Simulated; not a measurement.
The elements of this relaxed trial crystal are hidden behind letters.

```
lattice vectors (Å)
  -1.6209    1.6209    9.1240
   1.6209   -1.6209    9.1240
   1.6209    1.6209   -9.1240
fractional positions
X 0.8868 0.8868 0.0000
X 0.1132 0.1132 0.0000
X 0.5000 0.5000 0.0000
X 0.2955 0.2955 0.0000
X 0.7045 0.7045 0.0000
Z 0.0000 0.0000 0.0000
```

All numbers below come from an electronic-structure code, DFT PBE, scalar-relativistic, plane waves, PAW. Settings of the last relaxation (6-atom cell): 420 eV, 14×14×14 k points, Gaussian smearing of 0.10 eV, no spin polarisation.

- Space group: I4/mmm (No. 139)
- Conventional cell: a = 3.242 Å, c = 18.248 Å
- Volume per atom: 15.98 Å³
- Density: 8.29 g/cm³
- Formation energy: −0.38 eV/atom
- Gap on the 14×14×14 mesh of the 6-atom cell: 0 eV (a metal)

Energies are uncorrected and count from the elements' standard states at the same level.

Question: X is a d-block element of period 5 and Z is a p-block element of period 2. Which elements are they?

Answer: X = Nb, Z = N, so the formula is Nb5N. Density times volume gives a mean mass of 8.29 × 15.98/1.6605 = 79.8 u per atom, and this set has 79.8 u. Among the elements that the hints allow, noble gases aside, only these give it. Nb on a site of symmetry 4mm is surrounded by 1 N at 2.07 Å, 4 Nb at 2.83 Å and 9 Nb at 3.09–3.33 Å; around Nb on a site of symmetry 4/mmm lie 4 N at 2.29 Å, 12 Nb at 3.09–3.24 Å and 2 Nb at 3.73 Å; N has 2 Nb at 2.07 Å and 4 Nb at 2.29 Å; 1 more site not described.

A later test with randomly moved atoms came back to the same energy, though modes that don't fit the test's cell weren't probed.

Wall time of the runs with 6 atoms in the input, where recorded: PBE single point, 37 s; PBE cell relaxation (2 runs), 44 s to 4.6 min each. They ran on one thread of Arm Neoverse V1. Launch command: `dft run input.yaml --threads 1 --pin off --max-ram 2560MiB --backend cpu --events-out ev --progress --plain --runs-dir out`. Each time covers all that its run computed. The hosts were shared, so the times are rough. The program was a development build.
